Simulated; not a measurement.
Method: DFT PBE, scalar-relativistic, plane waves, PAW. All cells share a 420 eV cutoff and Γ-centred k meshes spaced at most about 0.3 Å⁻¹ (about 0.25 or finer for metals, 2π included). No spin polarisation.

Each guess is relaxed in cell and atoms at zero pressure, on a coarse mesh first where it starts far from rest and then on a converged one. The steps can't lower the symmetry of the start, but it can rise. Energies are static (0 K, no zero-point motion).

Two unrelaxed guesses for SrAl₃O₂:

A.

```cif
data_structure
_symmetry_space_group_name_H-M 'P6/mmm'
_symmetry_Int_Tables_number 191
_cell_length_a 4.9618
_cell_length_b 4.9618
_cell_length_c 4.8929
_cell_angle_alpha 90.000
_cell_angle_beta 90.000
_cell_angle_gamma 120.000
_cell_volume 104.32
loop_
_atom_site_label
_atom_site_type_symbol
_atom_site_symmetry_multiplicity
_atom_site_Wyckoff_symbol
_atom_site_fract_x
_atom_site_fract_y
_atom_site_fract_z
_atom_site_occupancy
Sr1 Sr 1 b 0.00000 0.00000 0.50000 1
Al1 Al 3 g 0.50000 0.00000 0.50000 1
O1 O 2 c 0.33333 0.66667 0.00000 1
```

B.

```cif
data_structure
_symmetry_space_group_name_H-M 'P6/mmm'
_symmetry_Int_Tables_number 191
_cell_length_a 5.2919
_cell_length_b 5.2919
_cell_length_c 4.0607
_cell_angle_alpha 90.000
_cell_angle_beta 90.000
_cell_angle_gamma 120.000
_cell_volume 98.48
loop_
_atom_site_label
_atom_site_type_symbol
_atom_site_symmetry_multiplicity
_atom_site_Wyckoff_symbol
_atom_site_fract_x
_atom_site_fract_y
_atom_site_fract_z
_atom_site_occupancy
Sr1 Sr 1 a 0.00000 0.00000 0.00000 1
Al1 Al 3 g 0.50000 0.00000 0.50000 1
O1 O 2 c 0.33333 0.66667 0.00000 1
```

Problem. Which guess leads to the lower structure, and by how much?

Solution. B ends lower, by 0.58 eV/atom. A: P6/mmm at 17.4 Å³/atom → P6/mmm at 17.3 Å³/atom; B: P6/mmm at 16.4 Å³/atom → P6/mmm at 15.2 Å³/atom. Counting O atoms around Al and Sr (those within 1.25 times the shortest such distance or 1.15 times the sum of covalent radii; the shortest distance is added where it is long for a bond), the end of A has Sr 12 from 3.9 Å, Al 4 from 2.4 Å and the end of B has Sr 6, Al 4 from 2.4 Å. End of A. Conventional cell: a = 6.222 Å, c = 3.103 Å. Sr has 2 Sr at 3.10 Å and 6 Al at 3.11 Å; Al is surrounded by 4 O at 2.37 Å, 6 Al at 3.10–3.11 Å and 2 Sr at 3.11 Å; O is surrounded by 6 Al at 2.37 Å. End of B. Conventional cell: a = 5.329 Å, c = 3.709 Å. Around Sr lie 6 O at 3.08 Å, 12 Al at 3.25 Å and 2 Sr at 3.71 Å; Al has 4 O at 2.41 Å, 4 Al at 2.66 Å and 4 Sr at 3.25 Å; O has 6 Al at 2.41 Å, 3 Sr at 3.08 Å and 3 O at 3.08 Å.

Ends held by symmetry can be saddle points. Neither end is the lowest form computed: that has space group P-3m1 (No. 164) and lies 0.41 eV/atom below the better end. In P6/mmm at 15.2 Å³/atom, P6/mmm at 17.3 Å³/atom an odd number of electrons in the primitive cell allows no gap without spin; a larger cell or a magnetic state could open one. A magnetic state wasn't ruled out in cells without spin, among them P6/mmm at 15.2 Å³/atom, P6/mmm at 17.3 Å³/atom. Some types were kept out of the candidates beforehand, so the set may lack a known form.
